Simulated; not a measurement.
Lattice dynamics at Γ of SnGe₃O₈ (rutile sites, Cmmm)

Perturbation theory with PBEsol in a PAW code on the PBEsol cell, ground state and force constants on a 4×4×4 mesh. The calculation is spin-unpolarised, and the structure need not be a phase that has been made.

It is orthorhombic, Cmmm (No. 65); conventional cell a = 6.338 Å, b = 6.427 Å, c = 5.946 Å, 10.09 Å³ an atom. Ge is surrounded by 6 O at 1.90–1.92 Å; Sn is surrounded by 6 O at 2.03–2.05 Å; O is surrounded by 2 Ge at 1.88–1.90 Å and 1 Sn at 2.03 Å; O is surrounded by 2 Ge at 1.92 Å and 1 Sn at 2.05 Å; Ge is surrounded by 6 O at 1.88–1.96 Å; O is surrounded by 3 Ge at 1.91–1.96 Å.

```yaml
crystal:
  lattice:
    - [3.16901, -3.21369, 0.00000]
    - [3.16901, 3.21369, 0.00000]
    - [0.00000, 0.00000, 5.94648]
  atoms:
    - { symbol: Ge, position: [0.50000, 0.50000, 0.25677] }
    - { symbol: Sn, position: [0.00000, 0.00000, 0.00000] }
    - { symbol: O, position: [0.19985, 0.19985, 0.26615] }
    - { symbol: O, position: [0.80015, 0.80015, 0.26615] }
    - { symbol: O, position: [0.68154, 0.31846, 0.00000] }
    - { symbol: O, position: [0.31846, 0.68154, 0.00000] }
    - { symbol: Ge, position: [0.50000, 0.50000, 0.74323] }
    - { symbol: Ge, position: [0.00000, 0.00000, 0.50000] }
    - { symbol: O, position: [0.19985, 0.19985, 0.73385] }
    - { symbol: O, position: [0.80015, 0.80015, 0.73385] }
    - { symbol: O, position: [0.69439, 0.30561, 0.50000] }
    - { symbol: O, position: [0.30561, 0.69439, 0.50000] }
```

Optical modes without the longitudinal term:

| ω (cm⁻¹) | degeneracy | IR intensity, summed over the level ((D/Å)²/amu) |
| --- | --- | --- |
| 130 | 1 | 0.00 |
| 146 | 1 | 0.67 |
| 178 | 1 | 1.00 |
| 180 | 1 | 0.00 |
| 181 | 1 | 0.22 |
| 237 | 1 | 35.32 |
| 242 | 1 | 0.00 |
| 276 | 1 | 21.84 |
| 286 | 1 | 0.00 |
| 297 | 1 | 0.00 |
| 307 | 1 | 0.00 |
| 318 | 1 | 9.40 |
| 321 | 1 | 0.05 |
| 342 | 1 | 8.01 |
| 357 | 1 | 0.15 |
| 362 | 1 | 0.00 |
| 417 | 1 | 0.00 |
| 439 | 1 | 0.00 |
| 453 | 1 | 76.70 |
| 511 | 1 | 0.00 |
| 538 | 1 | 2.70 |
| 552 | 1 | 0.00 |
| 586 | 1 | 0.00 |
| 596 | 1 | 34.30 |
| 598 | 1 | 24.66 |
| 599 | 1 | 1.85 |
| 615 | 1 | 2.39 |
| 618 | 1 | 0.00 |
| 651 | 1 | 15.47 |
| 675 | 1 | 0.00 |
| 732 | 1 | 0.17 |
| 744 | 1 | 0.00 |
| 803 | 1 | 0.00 |

All optical modes at Γ are real, from 130 to 803 cm⁻¹ without the longitudinal term; this says nothing of other wave vectors. The long-range field leaves the highest mode where it is. By the program's warning the force constants, and with them frequencies and ε⁰, aren't converged on this mesh. Of the real levels 17 are infrared active, the strongest at 453 cm⁻¹.

The electronic dielectric tensor ε∞ is 4.48, 4.51 and 4.80 along x, y and z. With the ions relaxed, ε⁰ is 14.8, 18.0 and 11.7 along x, y and z. Born charges, averaged over directions: Ge +4.26 to +4.30, Sn +4.24, O -2.14 e. The program notes that the ground state's band table doesn't vouch for all the bands that the response reads.

For comparison, on the r2SCAN cell the mean ε∞ is 4.09 with r2SCAN (ground state on 6×6×4; least gap 2.09 eV).

Spin-orbit coupling is left out, which matters wherever the heavy atoms make up the band edges.

Run times: 7 timed runs behind this took 5.9 to 98 s of wall time each (median 11 s), on one NVIDIA H100 GPU, with 2 threads of AMD EPYC 7R13 (Zen 3). Of these: r2SCAN single point (12 atoms), 5.9 s; PBE band structure (12 atoms), 9.1 s; PBEsol relaxation (12 atoms), 11 s; r2SCAN relaxation (12 atoms), 11 s; PBE relaxation (12 atoms), 16 s; PBEsol phonon run, 46 s. Each time covers all that its run computed. The hosts were shared, and the program was a development build.
